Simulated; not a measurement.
Reactions of CH6OSiZn (`[SiH3]C[O][ZnH]`).

Isolated molecules relaxed with PBE0-D4/def2-TZVP; ΔE leaves out vibrations. CCSD(T)/CBS adds triple-zeta CCSD(T) − MP2 to the extrapolated MP2 energy (def2 sets, frozen cores). This one scheme is used for every species. Functionals use def2-TZVPP. Scalar relativity is left out up to krypton. Each species was taken in one conformer, which may not be the lowest.

```tsv
reaction	MP2/CBS(def2) (kJ/mol)	CCSD/CBS(def2) (kJ/mol)	PBE-D4 (kJ/mol)
`[SiH3]C[O][ZnH]` + `OC[SiH2]O` → `OC[SiH2]O[SiH3]` + `C[O][ZnH]`	-127	-128	-100
`[SiH3]C[O][ZnH]` + `N=C(O)CO` → `OC/C(O)=N\[SiH3]` + `C[O][ZnH]`	-68	-63	-55
`[SiH3]C[O][ZnH]` + `CCC=O` → `C[CH2][ZnH]` + `O=COC[SiH3]`	21	26	9
`[SiH3]C[O][ZnH]` + `O[SiH2][AlH2]` → `[AlH2][SiH2]O[SiH3]` + `C[O][ZnH]`	-120	-121	-97
`[SiH3]C[O][ZnH]` + `NCCO` → `O[CH2][ZnH]` + `NCOC[SiH3]`	122	119	104
`[SiH3]C[O][ZnH]` + `C#CCC` → `C#CCC[SiH3]` + `C[O][ZnH]`	-5	-4	2
`[SiH3]C[O][ZnH]` + `CNCS` → `CNCS[SiH3]` + `C[O][ZnH]`	-87	-79	-82
`[SiH3]C[O][ZnH]` + `O[Si]O[SiH3]` → `[SiH3]O[Si]O[SiH3]` + `C[O][ZnH]`	-111	-112	-89
```

Q: Give the CCSD(T)/CBS values in the same order. (Estimate.)

A: Computed: -123, -61, 24, -116, 118, -2, -80, -108 kJ/mol.

Largest T1 diagnostic: 0.017, for `C[O][ZnH]`.

Wall times of runs on species here: CCSD(T)/def2-TZVPP single point (16 runs), 3 s to 7.1 min each. They ran on 2 to 4 threads of various AMD EPYC, Arm Neoverse and Intel Xeon processors (where recorded), plus one NVIDIA H100 GPU for 3 of the runs. Some shared hosts and GPUs; development build.
